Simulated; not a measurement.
Crystal: TiAs.

```
Ti As
1.0
     3.58633    0.00000    0.00000
     0.00000    3.58633    0.00000
     0.00000    0.00000    2.80932
Ti As
1 1
Direct
  0.00000 0.00000 0.00000
  0.50000 0.50000 0.00000
```

The cell was built by a generator and needn't be a form met in nature.

| Quantity | Value |
| --- | --- |
| Program | unnamed code |
| Task | relaxation of cell and atoms |
| Functional | LDA |
| Potentials or basis | built-in PAW |
| Cutoff | 420 eV (not typed: the program's choice for these potentials) |
| k mesh | 8 × 8 × 9 |
| Occupations | fermi-dirac, width 0.05 eV |
| Spin | no spin polarisation |
| Hubbard terms | Ti d U = 4 eV |

At the start: volume 18.07 Å³/atom.

**Question.** Where does the relaxation end?

**Answer.** It ends after 5 steps and the volume is 19.00 Å³/atom (+5.2 %); space group P4/mmm (No. 123, to 0.05 Å).

The path:
```csv
step,energy change (eV),largest force (eV/Å),volume (Å³)
1,0.0000,0.0000,36.13
2,-0.0325,0.0000,38.18
3,-0.0349,0.0000,38.08
4,-0.0350,0.0000,38.00
5,-0.0357,0.0000,38.00
```

Final structure:
```yaml
crystal:
  lattice:
    - [3.60767, 0.00000, 0.00000]
    - [0.00000, 3.60767, 0.00000]
    - [0.00000, 0.00000, 2.91953]
  atoms:
    - { symbol: Ti, position: [0.00000, 0.00000, 0.00000] }
    - { symbol: As, position: [0.50000, 0.50000, 0.00000] }
```

Caveat: the plane-wave basis is chosen anew once the cell has moved, so the energies of steps on either side of that aren't comparable; U without spin polarisation on a metal has little footing; the PAW data sets come from PBE, with cores solved anew for the run's functional, which leaves a small shift of forces and pressure; the U is typed as a test and isn't derived for this compound.

The LDA+U cell relaxation behind this (2 atoms in its input) took 21 s of wall time on 2 threads of Intel Xeon Platinum 8259CL (Skylake/Cascade Lake), with a peak memory of 0.45 GiB. Launch command: `dft run input.yaml --threads 2 --pin off --max-ram 5632MiB --backend cpu --events-out ev --progress --plain --runs-dir out`. The host was shared, and the program was a development build.
